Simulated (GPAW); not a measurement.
# InPd (Fm-3m) in GPAW: settings compared

Aim: see how the results for InPd move with the level of theory and the settings. Levels: r2SCAN+D3(BJ), r2SCAN+D4. Tasks: relaxation of cell and atoms.

All numbers are computed with GPAW 26.7.0; they aren't measurements. Logs are shortened: lines on timing, memory, paths and dates and some standing lists are left out, and cuts for length are marked. The log counts tension as positive stress, the text compression.

### Step 1. The crystal as given

It takes space group Fm-3m (No. 225, cubic). The conventional cell has a = 5.492 Å, b = 5.492 Å, c = 5.492 Å, α = 90.00°, β = 90.00°, γ = 90.00°. In (site symmetry m-3m) has 6 Pd at 2.75 Å as nearest neighbours. Pd (site symmetry m-3m) is surrounded by 6 In at 2.75 Å.

The cell was built by a generator and needn't be a form met in nature.

### Step 2. Relaxation of cell and atoms, r2SCAN+D3(BJ)

run.py reads:

```python
from ase import Atoms
from ase.calculators.mixing import SumCalculator
from ase.filters import FrechetCellFilter
from ase.io import write
from ase.optimize import BFGS
from dftd3.ase import DFTD3
from gpaw import GPAW, PW

atoms = Atoms(['In', 'Pd'],
              cell=[[0.0, 2.74607, 2.74607],
                    [2.74607, 0.0, 2.74607],
                    [2.74607, 2.74607, 0.0]],
              scaled_positions=[[0.0, 0.0, 0.0],
                                [0.5, 0.5, 0.5]],
              pbc=True)

calc = GPAW(mode=PW(600),
            xc='MGGA_X_R2SCAN+MGGA_C_R2SCAN',
            kpts={'size': (8, 8, 8), 'gamma': True},
            occupations={'name': 'fermi-dirac', 'width': 0.05},
            nbands=26,
            convergence={'density': 1e-05, 'forces': 0.0001},
            maxiter=150,
            txt='gpaw.txt')
atoms.calc = SumCalculator([calc, DFTD3(method='r2scan', damping='d3bj')])
opt = BFGS(FrechetCellFilter(atoms), trajectory='relax.traj', logfile='-')
done = opt.run(fmax=0.02, steps=60)
calc.write('gs.gpw')
write('result.traj', atoms)
print('Converged:', done)
print('Cell:', atoms.cell.cellpar().round(4))
print('Volume:', round(atoms.get_volume(), 4))
print(atoms.get_scaled_positions().round(5))
```

Potentials or basis: GPAW PAW data sets (gpaw-data 1.2.1), pw.

The run is started by

```sh
$ OMP_NUM_THREADS=1 python run.py
```

gpaw.txt:

```text
__  _  _
 | _ |_)|_||  |
 |__||  | ||/\| - 26.7.0

Input parameters:
  mode=PW(ecut=600.0),
  convergence={'density': 1e-05, 'forces': 0.0001},
  kpts=MonkhorstPack(size=(8, 8, 8), gamma=True),
  maxiter=150,
  nbands=26,
  occupations=Occupations(name='fermi-dirac', width=0.05),
  xc=XC(name='MGGA_X_R2SCAN+MGGA_C_R2SCAN')

Diagonalizing LCAO Hamiltonian
Converting LCAO to pw mode

                Pd

       In

Atoms  # Å, Bohr magnetons
|   | symbol |        x |        y |        z |    initial magnetic moments |
|---|--------|----------|----------|----------|-----------------------------|
| 0 |     In | 0.000000 | 0.000000 | 0.000000 | ( 0.0000,  0.0000,  0.0000) |
| 1 |     Pd | 2.746070 | 2.746070 | 2.746070 | ( 0.0000,  0.0000,  0.0000) |

Unit cell  # Å
| periodic |        x |        y |        z |  lengths |    angles |
|----------|----------|----------|----------|----------|-----------|
|      yes | 0.000000 | 2.746070 | 2.746070 | 3.883529 | 60.000000 |
|      yes | 2.746070 | 0.000000 | 2.746070 | 3.883529 | 60.000000 |
|      yes | 2.746070 | 2.746070 | 0.000000 | 3.883529 | 60.000000 |

Number of symmetries: 48
Symmetry operations  # r_c * U_cc + t_c -> r_c
|    | kind |            matrix            |
|----|------|------------------------------|
|  0 |  σ   |  1, 0, 0,  1, 0,-1,  1,-1, 0 |
|  1 |  C2  |  1, 0, 0,  1,-1, 0,  1, 0,-1 |
|  2 |  E   |  1, 0, 0,  0, 1, 0,  0, 0, 1 |
|  3 |  σ   |  1, 0, 0,  0, 0, 1,  0, 1, 0 |
|  4 |  C4  |  1, 0,-1,  1, 0, 0,  1,-1, 0 |
|  5 |  S6  |  1, 0,-1,  1,-1, 0,  1, 0, 0 |
|  6 |  σ   |  1, 0,-1,  0, 1,-1,  0, 0,-1 |
|  7 |  C3  |  1, 0,-1,  0, 0,-1,  0, 1,-1 |
|  8 |  S6  |  1,-1, 0,  1, 0, 0,  1, 0,-1 |
|  9 |  C4  |  1,-1, 0,  1, 0,-1,  1, 0, 0 |
| 10 |  C3  |  1,-1, 0,  0,-1, 1,  0,-1, 0 |
| 11 |  σ   |  1,-1, 0,  0,-1, 0,  0,-1, 1 |
| 12 |  σ   |  0, 1, 0,  1, 0, 0,  0, 0, 1 |
| 13 |  C4  |  0, 1, 0,  0, 1,-1, -1, 1, 0 |
| 14 |  C3  |  0, 1, 0,  0, 0, 1,  1, 0, 0 |
| 15 |  S6  |  0, 1, 0, -1, 1, 0,  0, 1,-1 |
| 16 |  C2  |  0, 1,-1,  1, 0,-1,  0, 0,-1 |
| 17 |  σ   |  0, 1,-1,  0, 1, 0, -1, 1, 0 |
| 18 |  S4  |  0, 1,-1,  0, 0,-1,  1, 0,-1 |
| 19 |  C4  |  0, 1,-1, -1, 1, 0,  0, 1, 0 |
| 20 |  C3  |  0, 0, 1,  1, 0, 0,  0, 1, 0 |
| 21 |  σ   |  0, 0, 1,  0, 1, 0,  1, 0, 0 |
[... 201 lines left out ...]
|          6 |        -7.376 |     2.000 |
|          7 |        -7.376 |     2.000 |
|          8 |        -1.425 |     2.000 |
|          9 |         4.607 |     2.000 |
|         10 |         4.607 |     2.000 |
|         11 |         4.607 |     2.000 |
[... 8 lines left out ...]
|         20 |        20.066 |     0.000 |
|         21 |        20.066 |     0.000 |
|        ... |               |           |
|         25 |        24.931 |     0.000 |

No gap
No difference between direct/indirect transitions

Stress tensor  # eV/Ang^3
|         x |        y |         z |
|-----------|----------|-----------|
|  0.017923 | 0.000000 | -0.000000 |
|  0.000000 | 0.017923 |  0.000000 |
| -0.000000 | 0.000000 |  0.017923 |

Forces  # eV/Ang
|        x |       y |       z |
|----------|---------|---------|
|  0.00000 | 0.00000 | 0.00000 |  # In   0
| -0.00000 | 0.00000 | 0.00000 |  # Pd   1

Interpolating wave functions to new cell

                Pd

       In

Atoms  # Å, Bohr magnetons
|   | symbol |         x |         y |        z |    initial magnetic moments |
|---|--------|-----------|-----------|----------|-----------------------------|
| 0 |     In | -0.000000 | -0.000000 | 0.000000 | ( 0.0000,  0.0000,  0.0000) |
| 1 |     Pd |  2.734537 |  2.734537 | 2.734537 | ( 0.0000,  0.0000,  0.0000) |

Unit cell  # Å
| periodic |        x |         y |         z |  lengths |    angles |
|----------|----------|-----------|-----------|----------|-----------|
|      yes | 0.000000 |  2.734537 |  2.734537 | 3.867220 | 60.000000 |
|      yes | 2.734537 | -0.000000 |  2.734537 | 3.867220 | 60.000000 |
|      yes | 2.734537 |  2.734537 | -0.000000 | 3.867220 | 60.000000 |

Number of symmetries: 48
Symmetry operations  # r_c * U_cc + t_c -> r_c
|    | kind |            matrix            |
|----|------|------------------------------|
|  0 |  σ   |  1, 0, 0,  1, 0,-1,  1,-1, 0 |
|  1 |  C2  |  1, 0, 0,  1,-1, 0,  1, 0,-1 |
|  2 |  E   |  1, 0, 0,  0, 1, 0,  0, 0, 1 |
|  3 |  σ   |  1, 0, 0,  0, 0, 1,  0, 1, 0 |
|  4 |  C4  |  1, 0,-1,  1, 0, 0,  1,-1, 0 |
|  5 |  S6  |  1, 0,-1,  1,-1, 0,  1, 0, 0 |
|  6 |  σ   |  1, 0,-1,  0, 1,-1,  0, 0,-1 |
|  7 |  C3  |  1, 0,-1,  0, 0,-1,  0, 1,-1 |
|  8 |  S6  |  1,-1, 0,  1, 0, 0,  1, 0,-1 |
|  9 |  C4  |  1,-1, 0,  1, 0,-1,  1, 0, 0 |
| 10 |  C3  |  1,-1, 0,  0,-1, 1,  0,-1, 0 |
| 11 |  σ   |  1,-1, 0,  0,-1, 0,  0,-1, 1 |
| 12 |  σ   |  0, 1, 0,  1, 0, 0,  0, 0, 1 |
| 13 |  C4  |  0, 1, 0,  0, 1,-1, -1, 1, 0 |
| 14 |  C3  |  0, 1, 0,  0, 0, 1,  1, 0, 0 |
| 15 |  S6  |  0, 1, 0, -1, 1, 0,  0, 1,-1 |
[... 227 lines left out ...]
No gap
No difference between direct/indirect transitions

Stress tensor  # eV/Ang^3
|         x |         y |         z |
|-----------|-----------|-----------|
|  0.011170 | -0.000000 | -0.000000 |
| -0.000000 |  0.011170 |  0.000000 |
| -0.000000 |  0.000000 |  0.011170 |

Forces  # eV/Ang
|       x |       y |        z |
|---------|---------|----------|
| 0.00000 | 0.00000 | -0.00000 |  # In   0
| 0.00000 | 0.00000 |  0.00000 |  # Pd   1

Interpolating wave functions to new cell

               Pd

       In

Atoms  # Å, Bohr magnetons
|   | symbol |         x |        y |         z |    initial magnetic moments |
|---|--------|-----------|----------|-----------|-----------------------------|
| 0 |     In | -0.000000 | 0.000000 | -0.000000 | ( 0.0000,  0.0000,  0.0000) |
| 1 |     Pd |  2.697824 | 2.697824 |  2.697824 | ( 0.0000,  0.0000,  0.0000) |

Unit cell  # Å
| periodic |        x |         y |         z |  lengths |    angles |
|----------|----------|-----------|-----------|----------|-----------|
|      yes | 0.000000 |  2.697824 |  2.697824 | 3.815300 | 60.000000 |
|      yes | 2.697824 | -0.000000 |  2.697824 | 3.815300 | 60.000000 |
|      yes | 2.697824 |  2.697824 | -0.000000 | 3.815300 | 60.000000 |

Number of symmetries: 48
Symmetry operations  # r_c * U_cc + t_c -> r_c
|    | kind |            matrix            |
|----|------|------------------------------|
|  0 |  σ   |  1, 0, 0,  1, 0,-1,  1,-1, 0 |
|  1 |  C2  |  1, 0, 0,  1,-1, 0,  1, 0,-1 |
|  2 |  E   |  1, 0, 0,  0, 1, 0,  0, 0, 1 |
|  3 |  σ   |  1, 0, 0,  0, 0, 1,  0, 1, 0 |
|  4 |  C4  |  1, 0,-1,  1, 0, 0,  1,-1, 0 |
|  5 |  S6  |  1, 0,-1,  1,-1, 0,  1, 0, 0 |
|  6 |  σ   |  1, 0,-1,  0, 1,-1,  0, 0,-1 |
|  7 |  C3  |  1, 0,-1,  0, 0,-1,  0, 1,-1 |
|  8 |  S6  |  1,-1, 0,  1, 0, 0,  1, 0,-1 |
|  9 |  C4  |  1,-1, 0,  1, 0,-1,  1, 0, 0 |
| 10 |  C3  |  1,-1, 0,  0,-1, 1,  0,-1, 0 |
| 11 |  σ   |  1,-1, 0,  0,-1, 0,  0,-1, 1 |
| 12 |  σ   |  0, 1, 0,  1, 0, 0,  0, 0, 1 |
| 13 |  C4  |  0, 1, 0,  0, 1,-1, -1, 1, 0 |
| 14 |  C3  |  0, 1, 0,  0, 0, 1,  1, 0, 0 |
| 15 |  S6  |  0, 1, 0, -1, 1, 0,  0, 1,-1 |
[... 227 lines left out ...]
No gap
No difference between direct/indirect transitions

Stress tensor  # eV/Ang^3
|         x |         y |         z |
|-----------|-----------|-----------|
| -0.013870 |  0.000000 | -0.000000 |
|  0.000000 | -0.013870 |  0.000000 |
| -0.000000 |  0.000000 | -0.013870 |

Forces  # eV/Ang
|        x |        y |        z |
|----------|----------|----------|
|  0.00000 | -0.00000 | -0.00000 |  # In   0
| -0.00000 |  0.00000 |  0.00000 |  # Pd   1

Interpolating wave functions to new cell

               Pd

       In

Atoms  # Å, Bohr magnetons
|   | symbol |         x |        y |         z |    initial magnetic moments |
|---|--------|-----------|----------|-----------|-----------------------------|
| 0 |     In | -0.000000 | 0.000000 | -0.000000 | ( 0.0000,  0.0000,  0.0000) |
| 1 |     Pd |  2.700956 | 2.700956 |  2.700956 | ( 0.0000,  0.0000,  0.0000) |

Unit cell  # Å
| periodic |        x |         y |         z |  lengths |    angles |
|----------|----------|-----------|-----------|----------|-----------|
|      yes | 0.000000 |  2.700956 |  2.700956 | 3.819728 | 60.000000 |
|      yes | 2.700956 | -0.000000 |  2.700956 | 3.819728 | 60.000000 |
|      yes | 2.700956 |  2.700956 | -0.000000 | 3.819728 | 60.000000 |

Number of symmetries: 48
Symmetry operations  # r_c * U_cc + t_c -> r_c
|    | kind |            matrix            |
|----|------|------------------------------|
|  0 |  σ   |  1, 0, 0,  1, 0,-1,  1,-1, 0 |
|  1 |  C2  |  1, 0, 0,  1,-1, 0,  1, 0,-1 |
|  2 |  E   |  1, 0, 0,  0, 1, 0,  0, 0, 1 |
|  3 |  σ   |  1, 0, 0,  0, 0, 1,  0, 1, 0 |
|  4 |  C4  |  1, 0,-1,  1, 0, 0,  1,-1, 0 |
|  5 |  S6  |  1, 0,-1,  1,-1, 0,  1, 0, 0 |
|  6 |  σ   |  1, 0,-1,  0, 1,-1,  0, 0,-1 |
|  7 |  C3  |  1, 0,-1,  0, 0,-1,  0, 1,-1 |
|  8 |  S6  |  1,-1, 0,  1, 0, 0,  1, 0,-1 |
|  9 |  C4  |  1,-1, 0,  1, 0,-1,  1, 0, 0 |
| 10 |  C3  |  1,-1, 0,  0,-1, 1,  0,-1, 0 |
| 11 |  σ   |  1,-1, 0,  0,-1, 0,  0,-1, 1 |
| 12 |  σ   |  0, 1, 0,  1, 0, 0,  0, 0, 1 |
| 13 |  C4  |  0, 1, 0,  0, 1,-1, -1, 1, 0 |
| 14 |  C3  |  0, 1, 0,  0, 0, 1,  1, 0, 0 |
| 15 |  S6  |  0, 1, 0, -1, 1, 0,  0, 1,-1 |
[... 230 lines left out ...]
No gap
No difference between direct/indirect transitions

Stress tensor  # eV/Ang^3
|         x |         y |         z |
|-----------|-----------|-----------|
| -0.011508 |  0.000000 | -0.000000 |
|  0.000000 | -0.011508 |  0.000000 |
| -0.000000 |  0.000000 | -0.011508 |

Forces  # eV/Ang
|        x |       y |        z |
|----------|---------|----------|
|  0.00000 | 0.00000 | -0.00000 |  # In   0
| -0.00000 | 0.00000 |  0.00000 |  # Pd   1

# Writing to gs.gpw (mode='')
```

Run time: 5.8 min. Hardware: 1 thread of Arm Neoverse V2, shared host; peak memory 0.89 GiB.

Results:

```yaml
Free_energy: -35.0746 eV
Relaxed_volume: 19.70 Å³/atom
Relaxed_cell: a = 3.820 Å, b = 3.820 Å, c = 3.820 Å, α = 60.00°, β = 60.00°, γ = 60.00°
Space_group_after_relaxing_to_0.05_Å: Fm-3m (No. 225)
Energy_gained_by_relaxing: 14.9 meV/atom
Ionic_steps: 4
Pressure_after_relaxing: 0.0 GPa
Band_gap_on_the_k_mesh: none (metal or under the smearing width)
Dispersion_energy_per_atom: -0.224 eV
```

Step by step:
| step | energy change (eV) | largest force (eV/Å) | pressure (GPa) | volume (Å³) |
| --- | --- | --- | --- | --- |
| 1 | 0.0000 | 0.0000 | -4.56 | 41.42 |
| 2 | -0.0131 | 0.0000 | -3.52 | 40.90 |
| 3 | -0.0297 | 0.0000 | 0.34 | 39.27 |
| 4 | -0.0299 | 0.0000 | -0.02 | 39.41 |

Final structure:
```
In Pd
1.0
     0.00000    2.70096    2.70096
     2.70096    0.00000    2.70096
     2.70096    2.70096    0.00000
In Pd
1 1
Direct
  0.00000 0.00000 0.00000
  0.50000 0.50000 0.50000
```

Levels at points of the mesh, in eV from the Fermi level:
```
           k point  band 11  band 12  band 13  band 14  band 15  band 16  band 17  band 18
(0.00, 0.00, 0.00)    -3.29    -3.29    -2.94    -2.94     5.77     5.77     5.77     9.37
(0.50, 0.50, 0.00)    -2.86    -2.71    -2.65    -2.65     0.00     1.44     1.44     5.25
(0.50, 0.50, 0.50)    -4.09    -4.09    -2.88    -2.88    -1.63     7.85     7.85     8.00
```

Caveat: the real-space grid changes only in steps as the cell moves; the PAW data sets were made with another functional, which shifts forces and pressure a little; pairwise dispersion overbinds metals, which lowers pressure and volume.

(Continued in part 2 of 2.)
